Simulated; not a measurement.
Runs of the program on CrB. The structure is cubic, space group Fm-3m (No. 225). Conventional cell: a = 4.159 Å, b = 4.159 Å, c = 4.159 Å, α = 90.00°, β = 90.00°, γ = 90.00°. Cr (site symmetry m-3m) is surrounded by 6 B at 2.08 Å. B (site symmetry m-3m) has 6 Cr at 2.08 Å as nearest neighbours. The cell was built by a generator and needn't be a form met in nature.

| level | U | hubbard projectors | double counting | gap on the mesh (eV) | pressure (GPa) | moment (μB) |
| --- | --- | --- | --- | --- | --- | --- |
| r2SCAN+U | Cr d U = 1 eV | ortho-atomic (the default) | fll (the default) | none | 4.7 | 1.05 |
| r2SCAN | - | - | - | none | -1.3 | (a) |
| r2SCAN+U | Cr d U = 6 eV | ortho-atomic (the default) | fll (the default) | none | 51.2 | 2.55 |
| r2SCAN+U | Cr d U = 5 eV | ortho-atomic (the default) | fll (the default) | none | 39.5 | 2.22 |
| r2SCAN+U | Cr d U = 8 eV | ortho-atomic (the default) | fll (the default) | none | 66.6 | 2.84 |

Alike in all rows: task band structure; potentials or basis built-in PAW; spin collinear, ferromagnetic start; cell as given; k mesh 11 × 11 × 11; cutoff (eV) 500; smearing fermi-dirac 0.05 eV.

Question: Estimate the missing entries.

Answer: (a) 0.61.

Caveats: the magnetic or orbital state may not be the lowest; a cell with one magnetic atom can't hold antiferromagnetic order, which such compounds often take; the PAW data sets come from PBE, with cores solved anew for the run's functional, which leaves a small shift of forces and pressure; the U is typed as a test and isn't derived for this compound (some runs); the pressure on the cell as given is tens of GPa (some runs).

A gap of «none» marks a metal or a gap under the smearing width.

Runs at the PBE level aren't shown here.

Wall times with 2 atoms in the input: r2SCAN band structure, 10 s; r2SCAN+U band structure (4 runs), 8 s to 2.5 min each. They ran on 2 threads of Arm Neoverse V1. Launch command: `dft run input.yaml --threads 2 --pin off --max-ram 5632MiB --backend cpu --events-out ev --progress --plain --runs-dir out`. The times give a sense of scale, and aren't a controlled comparison. The hosts were shared, and the program was a development build.
